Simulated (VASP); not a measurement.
# Ni2Ge (P6/mmm) in VASP: relaxation of cell and atoms with PBE

Aim: the relaxation of cell and atoms of Ni2Ge with PBE.

Program: VASP 6.6.1. These are calculated values, not measurements. Logs are shortened: lines on timing, memory, paths and dates and some standing lists are left out, and cuts for length are marked.

## 1. The structure

Symmetry: P6/mmm, No. 191, hexagonal system. The conventional cell has a = 3.364 Å, b = 3.364 Å, c = 3.477 Å, α = 90.00°, β = 90.00°, γ = 120.00°. Ni (site symmetry -6m2) has 3 Ni at 1.94 Å as nearest neighbours. Around Ge (site symmetry 6/mmm) lie 12 Ni at 2.61 Å.

The cell was built by a generator and needn't be a form met in nature.

## 2. Relaxation of cell and atoms, PBE, collinear spin, ferromagnetic start

INCAR reads:

```
SYSTEM = Ni2Ge
PREC     = Normal         ! precision mode
ENCUT    = 520            ! plane-wave cutoff, eV
EDIFF    = 1E-4           ! SCF threshold, eV
ISMEAR   = 0              ! smearing method
SIGMA    = 0.15           ! smearing width, eV
LREAL    = .False.        ! projectors in reciprocal space
LASPH    = .True.         ! aspherical terms in the spheres
NELM     = 60             ! most SCF steps
ALGO     = Fast           ! electronic algorithm
ISIF     = 3              ! what is computed and relaxed
LWAVE    = .False.        ! write WAVECAR
LCHARG   = .False.        ! write CHGCAR
ISPIN    = 2              ! spin polarisation
MAGMOM   = 1 1 0          ! initial moments
LORBIT   = 11             ! projections on sites
LMAXMIX  = 4              ! l up to which the mixer works
GGA      = PE             ! functional
IBRION   = 2              ! ionic algorithm
NSW      = 24             ! ionic steps
EDIFFG   = -0.08          ! ionic threshold
```

KPOINTS reads:

```
Automatic mesh
0
Gamma
  7 7 6
  0 0 0
```

POSCAR reads:

```
Ni2Ge
1.0
    3.3636508800      0.0000000000      0.0000000000
   -1.6818254400      2.9130071100      0.0000000000
    0.0000000000      0.0000000000      3.4769050500
Ni Ge
2 1
Direct
    0.3333333300      0.6666666700      0.5000000000
    0.6666666700      0.3333333300      0.5000000000
    0.0000000000      0.0000000000      0.0000000000
```

Potentials or basis: VASP PAW PBE potentials, release 64 (Ni, Ge_d).

Launch:

```console
$ cat potpaw_PBE.64/Ni/POTCAR potpaw_PBE.64/Ge_d/POTCAR > POTCAR
$ mpirun -np 1 vasp_std > vasp.out
```

OUTCAR:

```text
SYSTEM = Ni2Ge
   PREC = Normal
   ENCUT = 520
   EDIFF = 1E-4
   ISMEAR = 0
   LREAL = .False.
   LASPH = .True.
   NELM = 60
   ISIF = 3
   ISPIN = 2
   LORBIT = 11
   GGA = PE
   IBRION = 2
   NSW = 24
   EDIFFG = -0.08

 ion  position               nearest neighbor table
   1  0.333  0.667  0.500-   2 1.94   2 1.94   2 1.94   3 2.61   3 2.61   3 2.61   3 2.61   3 2.61
                             3 2.61
   2  0.667  0.333  0.500-   1 1.94   1 1.94   1 1.94   3 2.61   3 2.61   3 2.61   3 2.61   3 2.61
                             3 2.61
   3  0.000  0.000  0.000-   1 2.61   2 2.61   1 2.61   2 2.61   1 2.61   1 2.61   2 2.61   2 2.61
                             2 2.61   2 2.61   1 2.61   1 2.61

  LATTYP: Found a hexagonal cell.
 ALAT       =     3.3636508800
 C/A-ratio  =     1.0336700133

  Lattice vectors:

 A1 = (   3.3636508800,   0.0000000000,   0.0000000000)
 A2 = (  -1.6818254400,   2.9130071100,   0.0000000000)
 A3 = (   0.0000000000,   0.0000000000,   3.4769050500)

Analysis of symmetry for initial positions (statically):
=====================================================================
 Subroutine PRICEL returns:
 Original cell was already a primitive cell.

 Routine SETGRP: Setting up the symmetry group for a
 hexagonal supercell.

 Subroutine GETGRP returns: Found 24 space group operations
 (whereof 24 operations were pure point group operations)
 out of a pool of 24 trial point group operations.

The static configuration has the point symmetry D_6h.

Analysis of symmetry for dynamics (positions and initial velocities):
=====================================================================
 Subroutine PRICEL returns:
 Original cell was already a primitive cell.

 Routine SETGRP: Setting up the symmetry group for a
 hexagonal supercell.

 Subroutine GETGRP returns: Found 24 space group operations
 (whereof 24 operations were pure point group operations)
 out of a pool of 24 trial point group operations.

The dynamic configuration has the point symmetry D_6h.

Analysis of structural, dynamic, and magnetic symmetry:
=====================================================================
 Subroutine PRICEL returns:
 Original cell was already a primitive cell.

 Routine SETGRP: Setting up the symmetry group for a
 hexagonal supercell.

 Subroutine GETGRP returns: Found 24 space group operations
 (whereof 24 operations were pure point group operations)
 out of a pool of 24 trial point group operations.

The overall configuration has the point symmetry D_6h.

 Subroutine INISYM returns: Found 24 space group operations
 (whereof 24 operations are pure point group operations),
 and found     1 'primitive' translations

----------------------------------------------------------------------------------------

                                     Primitive cell

  volume of cell :      34.0679

  direct lattice vectors                    reciprocal lattice vectors
     3.363650880  0.000000000  0.000000000     0.297296014  0.171643934  0.000000000
    -1.681825440  2.913007110  0.000000000     0.000000000  0.343287868  0.000000000
     0.000000000  0.000000000  3.476905050     0.000000000  0.000000000  0.287612111

  length of vectors
     3.363650880  3.363650879  3.476905050     0.343287868  0.343287868  0.287612111

  position of ions in fractional coordinates (direct lattice)
     0.333333330  0.666666670  0.500000000
     0.666666670  0.333333330  0.500000000
     0.000000000  0.000000000  0.000000000

  ion indices of the primitive-cell ions
   primitive index   ion index
                 1           1
                 2           2
                 3           3

----------------------------------------------------------------------------------------

 KPOINTS: Automatic mesh

Automatic generation of k-mesh.
 Grid dimensions read from file:
 generate k-points for:    7    7    6

 Generating k-lattice:

  Cartesian coordinates                     Fractional coordinates (reciprocal lattice)
     0.042470859  0.024520562  0.000000000     0.142857143 -0.000000000  0.000000000
     0.000000000  0.049041124  0.000000000     0.000000000  0.142857143  0.000000000
     0.000000000  0.000000000  0.047935352     0.000000000  0.000000000  0.166666667

  Length of vectors
     0.049041124  0.049041124  0.047935352

  Shift w.r.t. Gamma in fractional coordinates (k-lattice)
     0.000000000  0.000000000  0.000000000

 Subroutine IBZKPT returns following result:
 ===========================================

 Found     32 irreducible k-points:

 Following reciprocal coordinates:
            Coordinates               Weight
  0.000000  0.000000  0.000000      1.000000
  0.142857  0.000000  0.000000      6.000000
  0.285714 -0.000000  0.000000      6.000000
  0.428571 -0.000000  0.000000      6.000000
  0.142857  0.142857  0.000000      6.000000
  0.285714  0.142857  0.000000     12.000000
[... 16 lines left out ...]
  0.428571  0.142857  0.333333     12.000000
  0.285714  0.285714  0.333333     12.000000
 [... further k-points ...]
   k-points           NKPTS =     32   k-points in BZ     NKDIM =     32   number of bands    NBANDS=     22
   number of dos      NEDOS =    301   number of ions     NIONS =      3
   total plane-waves  NPLWV =   8000
   dimension x,y,z NGX =    20 NGY =   20 NGZ =   20
   dimension x,y,z NGXF=    40 NGYF=   40 NGZF=   40
   ions per type =               2   1
   NGX,Y,Z   is equivalent  to a cutoff of   9.88,  9.88,  9.56 a.u.
   NGXF,Y,Z  is equivalent  to a cutoff of  19.77, 19.77, 19.13 a.u.
 SYSTEM =  Ni2Ge
   PREC   = normal    normal or accurate (medium, high low for compatibility)
   ISTART =      0    job   : 0-new  1-cont  2-samecut
   ICHARG =      2    charge: 1-file 2-atom 10-const
   ISPIN  =      2    spin polarized calculation?
   LNONCOLLINEAR =      F non collinear calculations
   LSORBIT =      F    spin-orbit coupling
   LASPH  =      T    aspherical Exc in radial PAW
   ENCUT  =  520.0 eV  38.22 Ry    6.18 a.u.   6.25  6.25  6.46*2*pi/ulx,y,z
   NELM   =     60;   NELMIN=  2; NELMDL= -5     # of ELM steps
   EDIFF  = 0.1E-03   stopping-criterion for ELM
   LREAL  =      F    real-space projection
   EDIFFG = -.8E-01   stopping-criterion for IOM
   NSW    =     24    number of steps for IOM
   IBRION =      2    ionic relax: 0-MD 1-quasi-New 2-CG
   NFREE  =      1    steps in history (QN), initial steepest desc. (CG)
   ISIF   =      3    stress and relaxation
   ISYM   =      2    0-nonsym 1-usesym 2-fastsym
   POTIM  = 0.5000    time-step for ionic-motion
   TEBEG  =    0.0;   TEEND  =   0.0 temperature during run
   PSTRESS=    0.0 pullay stress
   NELECT =      34.0000    total number of electrons
   NUPDOWN=      -1.0000    fix difference up-down
   EMIN   =  10.00;   EMAX   =-10.00  energy-range for DOS
   EFERMI =   0.00;   METHOD = LEGACY
   ISMEAR =     0;   SIGMA  =   0.15  broadening in eV -4-tet -1-fermi 0-gaus
   EFERMI_NEDOS =   21; number of points for ismear=-14 and -15
   IALGO  =     68    algorithm
   IMIX   =      4    mixing-type and parameters
     AMIX     =   0.40;   BMIX     =  1.00
     AMIX_MAG =   1.60;   BMIX_MAG =  1.00
  volume/ion in A,a.u.               =      11.36        76.63
  Fermi-wavevector in a.u.,A,eV,Ry     =   1.636010  3.091611 36.416399  2.676530
  Thomas-Fermi vector in A             =   2.727388
   LORBIT       =     11    0 simple, 1 ext, 2 COOP (PROOUT), +10 PAW based schemes
   GGA     = PE    functional components
   LHFCALC =     F    Hartree Fock is set to
   AEXX    =    0.0000 exact exchange contribution
   IVDW    =     0    specifies the selected vdW correction
   LEPSILON=     F    determine dielectric tensor
   LRPA    =     F    only Hartree local field effects (RPA)
 conjugate gradient relaxation of ions
 spin polarized calculation
 RMM-DIIS sequential band-by-band and
 Gauss-broadening in eV      SIGMA  =   0.15
  energy-cutoff  :      520.00
  volume of cell :       34.07
 maximum number of plane-waves:       937
   NGX = 13   NGY = 13   NGZ = 13

--------------------------------------- Ionic step        1  -------------------------------------------

 number of electron      34.0000017 magnetization      -0.0008794

 number of electron      34.0000017 magnetization       0.0012107

 Free energy of the ion-electron system (eV)
  ---------------------------------------------------
  ext. energy  EPLUGINS =         0.00000000
  ---------------------------------------------------
  free energy    TOTEN  =       -12.35527630 eV

  energy without entropy =      -12.33788057  energy(sigma->0) =      -12.34657844

------------------------ aborting loop because EDIFF is reached ----------------------------------------

  FORCE on cell =-STRESS in cart. coord.  units (eV):
  Direction    XX          YY          ZZ          XY          YZ          ZX
  --------------------------------------------------------------------------------------
  -------------------------------------------------------------------------------------
  Total       17.6729433     17.6729432      2.2774955      0.0000000      0.0000000      0.0000000
  in kB      831.1399861    831.1399852    107.1082239      0.0000000      0.0000000      0.0000000
  external PRESSURE =     589.7960651 kB  Pullay stress =       0.0000000 kB
[... 96 lines left out ...]
  FREE ENERGIE OF THE ION-ELECTRON SYSTEM (eV)
  ---------------------------------------------------
  free  energy   TOTEN  =       -14.3106747671 eV

  energy  without entropy=      -14.2651341875  energy(sigma->0) =      -14.28790448

 E-fermi :  12.1467     XC(G=0): -13.9062

 val. band max:       12.0475249043   @ k =   0.0000   0.0000   0.5000
 cond. band min:      12.2530211459   @ k =   0.1429   0.0000   0.1667
 fundamental gap:      0.2054962416
 Fermi energy:        12.1466561883

 spin component 1

 k-point     1 :       0.0000    0.0000    0.0000
  band No.  band energies     occupation
      1     -14.2321      1.00000
      2     -13.3902      1.00000
      3     -13.3902      1.00000
      4     -13.2127      1.00000
      5     -13.2127      1.00000
      6      -2.6761      1.00000
[... 1193 lines left out ...]
     21      21.1361      0.00000
     22      21.8261      0.00000

 [... further k-points ...]

[... ionic steps 4 to 10 ...]

--------------------------------------- Ionic step       11  -------------------------------------------

 number of electron      33.9999948 magnetization       0.0015075

------------------------ aborting loop because EDIFF is reached ----------------------------------------

  FORCE on cell =-STRESS in cart. coord.  units (eV):
  Direction    XX          YY          ZZ          XY          YZ          ZX
  --------------------------------------------------------------------------------------
  -------------------------------------------------------------------------------------
  Total        1.6106358      1.6106358      0.5325304      0.0000000      0.0000000      0.0000000
  in kB       71.4103728     71.4103727     23.6106702      0.0000000      0.0000000      0.0000000
  external PRESSURE =      55.4771386 kB  Pullay stress =       0.0000000 kB
[... 63 lines left out ...]
--------------------------------------- Ionic step       13  -------------------------------------------

 number of electron      34.0000053 magnetization       0.0000159

 number of electron      34.0000057 magnetization      -0.0001583

 Free energy of the ion-electron system (eV)
  ---------------------------------------------------
  ext. energy  EPLUGINS =         0.00000000
  ---------------------------------------------------
  free energy    TOTEN  =       -15.20259008 eV

  energy without entropy =      -15.16456190  energy(sigma->0) =      -15.18357599

 E-fermi :   9.5426     XC(G=0): -12.8931

 val. band max:        9.5348239718   @ k =   0.4286  -0.0000   0.5000
 cond. band min:       9.5500147877   @ k =   0.2857   0.1429   0.5000
 fundamental gap:      0.0151908159
 Fermi energy:         9.5425526426

 spin component 1

 k-point     1 :       0.0000    0.0000    0.0000
  band No.  band energies     occupation
      1     -15.7987      1.00000
      2     -15.5525      1.00000
      3     -15.5525      1.00000
      4     -15.5509      1.00000
      5     -15.5508      1.00000
      6      -3.3058      1.00000
[... 1225 lines left out ...]
  FREE ENERGIE OF THE ION-ELECTRON SYSTEM (eV)
  ---------------------------------------------------
  free  energy   TOTEN  =       -15.2025900769 eV

  energy  without entropy=      -15.1645618968  energy(sigma->0) =      -15.18357599

 reached required accuracy - stopping structural energy minimisation

 total charge

# of ion       s       p       d       tot
------------------------------------------
    1        0.444   0.437   8.465   9.346
    2        0.444   0.437   8.465   9.346
    3        1.082   1.133  10.098  12.313
--------------------------------------------------
tot          1.970   2.007  27.028  31.005

 magnetization (x)

# of ion       s       p       d       tot
------------------------------------------
    1       -0.000  -0.000  -0.000  -0.000
    2       -0.000  -0.000  -0.000  -0.000
    3       -0.000  -0.000  -0.000  -0.000
--------------------------------------------------
tot         -0.000  -0.000  -0.000  -0.000
```

Wall time 4.3 min (1 thread of Intel Xeon Platinum 8488C (Sapphire Rapids), shared host); peak memory 0.17 GiB.

Results:

```yaml
Free_energy: -15.2026 eV
Relaxed_volume: 12.33 Å³/atom
Relaxed_cell: a = 4.052 Å, b = 4.052 Å, c = 2.600 Å, α = 90.00°, β = 90.00°, γ = 120.00°
Space_group_after_relaxing_to_0.05_Å: P6/mmm (No. 191)
Energy_gained_by_relaxing: 949.1 meV/atom
Ionic_steps: 13
Pressure_after_relaxing: 0.2 GPa
Band_gap_on_the_k_mesh: none (metal or under the smearing width)
Net_moment: 0.00 μB per cell
Valence_electrons_inside_the_program's_atomic_spheres: Ni 9.35; Ge 12.31
```

Step by step:
```
step  energy change (eV)  largest force (eV/Å)  pressure (GPa)  volume (Å³)
   1              0.0000                0.0000           58.98        34.07
   2             -0.8319                0.0000          -17.60        58.24
   3             -1.9554                0.0000           -5.08        44.78
   4             -1.9618                0.0000           -3.39        44.55
   5             -2.1925                0.0000           -4.33        42.92
   6             -2.7777                0.0000            0.14        37.46
   7             22.7856                0.0000          407.75        23.93
   8             -2.7881                0.0000           -1.16        37.30
   9             -1.0678                0.0000           52.77        31.05
  10             -2.8148                0.0000            2.25        36.76
  11             -2.8279                0.0000            5.55        36.14
  12             -2.7689                0.0000           -6.91        38.68
  13             -2.8473                0.0000            0.18        36.98
```

Final structure:
```cif
data_structure
_symmetry_space_group_name_H-M 'P 1'
_symmetry_Int_Tables_number 1
_cell_length_a 4.0525
_cell_length_b 4.0525
_cell_length_c 2.6003
_cell_angle_alpha 90.000
_cell_angle_beta 90.000
_cell_angle_gamma 120.000
_cell_volume 36.98
loop_
_atom_site_label
_atom_site_type_symbol
_atom_site_fract_x
_atom_site_fract_y
_atom_site_fract_z
_atom_site_occupancy
Ni1 Ni 0.33333 0.66667 0.50000 1
Ni2 Ni 0.66667 0.33333 0.50000 1
Ge1 Ge 0.00000 0.00000 0.00000 1
```

Levels at points of the mesh, in eV from the Fermi level:
Spin up:
| k point | band 14 | band 15 | band 16 | band 17 | band 18 | band 19 | band 20 | band 21 |
| --- | --- | --- | --- | --- | --- | --- | --- | --- |
| (0.00, 0.00, 0.00) | -1.40 | -0.62 | -0.62 | 0.64 | 2.29 | 2.29 | 3.15 | 3.15 |
| (0.00, 0.00, 0.50) | -1.86 | -1.86 | -0.22 | 0.03 | 4.14 | 4.14 | 5.40 | 6.08 |
Spin down:
| k point | band 14 | band 15 | band 16 | band 17 | band 18 | band 19 | band 20 | band 21 |
| --- | --- | --- | --- | --- | --- | --- | --- | --- |
| (0.00, 0.00, 0.00) | -1.40 | -0.62 | -0.62 | 0.64 | 2.29 | 2.29 | 3.15 | 3.15 |
| (0.00, 0.00, 0.50) | -1.86 | -1.86 | -0.22 | 0.03 | 4.14 | 4.14 | 5.40 | 6.08 |

Caveat: the relaxation stopped at a loose force limit of 0.08 eV/Å, so its end isn't a converged minimum.
